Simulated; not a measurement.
input.yaml

```yaml
crystal:
  lattice:
    - [4.2378641721, 0.0, 0.0]
    - [-2.118932086, 3.6700980308, 0.0]
    - [0.0, 0.0, 2.6678865509]
  atoms:
    - { symbol: Os, position: [1.0, 1.0, 1.0] }
    - { symbol: Os, position: [0.3333333333, 0.6666666667, 0.5] }
    - { symbol: Os, position: [0.6666666667, 0.3333333333, 0.5] }
hamiltonian:
  xc: r2scan
  pseudopotentials:
    kind: paw
    paw:
      Os: "pseudopotentials/Os.paw"
basis:
  ecutwfc: 500
  fft_grid_basis: typed
kpoints:
  mp_grid: { grid: [10, 10, 13], shift: [0, 0, 0] }
magnetization:
  spin_polarized: false
scf:
  occupations: { method: fermi_dirac, width: 0.1 }
  lower_state_search: "off"
output:
  stress: true
```

Terminal output

```
Engine: dft, x86_64-unknown-linux-gnu
Pseudopotentials: kind: paw
Pseudopotential: Os, paw, valence charge 16, recommended cutoff 500 eV (meta_gga) 
Functional definition: r2SCAN
  parameter k0 = 0.174
  parameter k1 = 0.065
  parameter a1 = 4.9479
  exchange = r2scan_x(k0 = k0, k1 = k1, a1 = a1)
  correlation = r2scan_c
Crystal: 3 atoms, lattice volume = 41.495 Å³
Basis set: ecut = 500 eV, 1047 PW (Γ), exchange–correlation on 128×128×80 points (64 copies of the dense FFT grid, shifted against one another)
Bands: 29, of which v1, the nominal top of the filled ones, is band 24 counted from 1 (23 counted from 0)
Symmetry: 24 space group operations
Space group: P6/mmm (ITA 191), of the structure as read, at distance tolerance 3.5e-5 Å
k-points: 98 of 1300
Non-local potential: Os, projectors of the file, l = 0: 3, l = 1: 2, l = 2: 2, l = 3: 1
PAW form: soft (Blöchl's): semilocal exchange-correlation on the pseudo side does not see the compensation charge
PAW frozen core: Os, regenerated for the run's functional (the file was generated under x = pbe(κ = 0.804, μ = 0.2195149727645171), c = pbe(β = 0.06672455060314922))
PAW one-centre angular grid: Os, 590 points (default); XC on 160 Gauss nodes
Initial density: superposition of atomic densities (neutral atoms: chi_scale 0, normalization atom), corrected by the library's trained network
Initial wavefunctions: pseudopotential atomic-orbital guess
Functional: x = r2scan, c = r2scan; τ floored in thin density (d = 2e-4 eV/Å³)
SCF iter   1: F=-34191.726969 eV  HF=-34191.651187 eV  |F-HF|=7.58e-2  |Δ(HF+E_count)|=         —  Δρ=1.31e-2  dr2=2.54e-2  dr2_τ=7.82e-2  ethr=1.77e-3  ⟨swp⟩=5.3  Hψ=10655  notcnv=0
SCF iter   2: F=-34191.732888 eV  HF=-34191.729093 eV  |F-HF|=3.79e-3  |Δ(HF+E_count)|=   7.79e-2  Δρ=7.76e-3  dr2=9.12e-3  dr2_τ=9.25e-4  ethr=5.30e-5  ⟨swp⟩=2.0  Hψ=5268  notcnv=0
SCF iter   3: F=-34191.695400 eV  HF=-34191.741086 eV  |F-HF|=4.57e-2  |Δ(HF+E_count)|=   1.20e-2  Δρ=7.14e-3  dr2=4.95e-2  dr2_τ=4.86e-3  ethr=1.90e-5  ⟨swp⟩=2.2  Hψ=5352  notcnv=0  recentre
SCF iter   4: F=-34191.735439 eV  HF=-34191.735423 eV  |F-HF|=1.52e-5  |Δ(HF+E_count)|=   5.66e-3  Δρ=9.56e-4  dr2=2.41e-4  dr2_τ=6.53e-5  ethr=1.90e-5  ⟨swp⟩=2.0  Hψ=4409  notcnv=0
SCF iter   5: F=-34191.735590 eV  HF=-34191.735540 eV  |F-HF|=4.95e-5  |Δ(HF+E_count)|=   1.17e-4  Δρ=3.91e-4  dr2=2.04e-5  dr2_τ=4.83e-6  ethr=5.03e-7  ⟨swp⟩=2.0  Hψ=4447  notcnv=0
SCF iter   6: F=-34191.735602 eV  HF=-34191.735599 eV  |F-HF|=2.82e-6  |Δ(HF+E_count)|=   5.85e-5  Δρ=8.71e-5  dr2=1.32e-6  dr2_τ=5.72e-7  ethr=4.24e-8  ⟨swp⟩=2.5  Hψ=5154  notcnv=0
SCF iter   7: F=-34191.735602 eV  HF=-34191.735602 eV  |F-HF|=2.32e-7  |Δ(HF+E_count)|=   3.38e-6  Δρ=2.48e-5  dr2=1.53e-7  dr2_τ=1.24e-8  ethr=2.76e-9  ⟨swp⟩=2.1  Hψ=4297  notcnv=0
SCF iter   8: F=-34191.735603 eV  HF=-34191.735603 eV  |F-HF|=2.11e-8  |Δ(HF+E_count)|=   2.79e-7  Δρ=8.76e-6  dr2=2.29e-8  dr2_τ=1.71e-9  ethr=2.08e-10  ⟨swp⟩=4.0  Hψ=9197  notcnv=0
SCF 1 converged in 8 iterations: F = -34191.735603 eV  dr2 = 2.29e-8
SCF converged after 8 iterations
Free energy (F): -34191.735603 eV
Harris-Foulkes:  -34191.735603 eV  (|F-HF|=2.11e-8)
Internal energy: -34191.671846 eV  (E = F + TS)
E sigma→0 (E₀):  -34191.703724 eV
Entropy (-TS):   -0.063756 eV (-21.252 meV/atom)
Fermi energy:    26.392502 eV
--- Per-component energies (eV) ---
  E_band       = -228.887860
  E_kinetic    = 1694.972901
  E_local      = -2349.700568  (includes V_loc(G=0)·N_el)
  E_nonlocal   = -2.476828
  E_hartree    = 984.689216
  E_xc         = -760.434661
  E_vxc        = -944.770005  (∫ρ·V_xc dr)
  E_paw        = -27118.231468  (= ΣΔE_a)
  E_vpaw       = -651.472740  (= ΣTr[D̂ρ^β])
  E_aug_tail   = -0.000432  (compensation charges beyond the density's cutoff)
  E_vtau       = 55.177602  (kinetic-family band-sum trace: ∫τ·v_τ [+ j·A + Jᵃ·Aᵃ] dr)
  E_ewald      = -6639.334967
  E_core_change = -1.155038  (= ΣΔE_core)
  E_smearing   = -0.063756  (= −TS)
  E_closure    = 0.000000  (closes the sum)
  Σ components = -34191.735603   (vs F -34191.735603, Δ=0.00e0)
--- Stress (GPa, compression-positive) ---
       18.533676      -0.000000       0.000000
       -0.000000      18.533676       0.000000
        0.000000       0.000000      16.703193
  P = ⅓ Tr σ = 17.9235 GPa (179.235 kbar)
```

Launched by

```sh
dft run input.yaml --threads 1 --pin off --max-ram 3584MiB --backend cpu --events-out ev --progress --plain --runs-dir out
```

On 1 thread of Intel(R) Xeon(R) Platinum 8259CL CPU @ 2.50GHz (Skylake/Cascade Lake) (shared host) this took about 18 s of wall time and 18 s of CPU time.
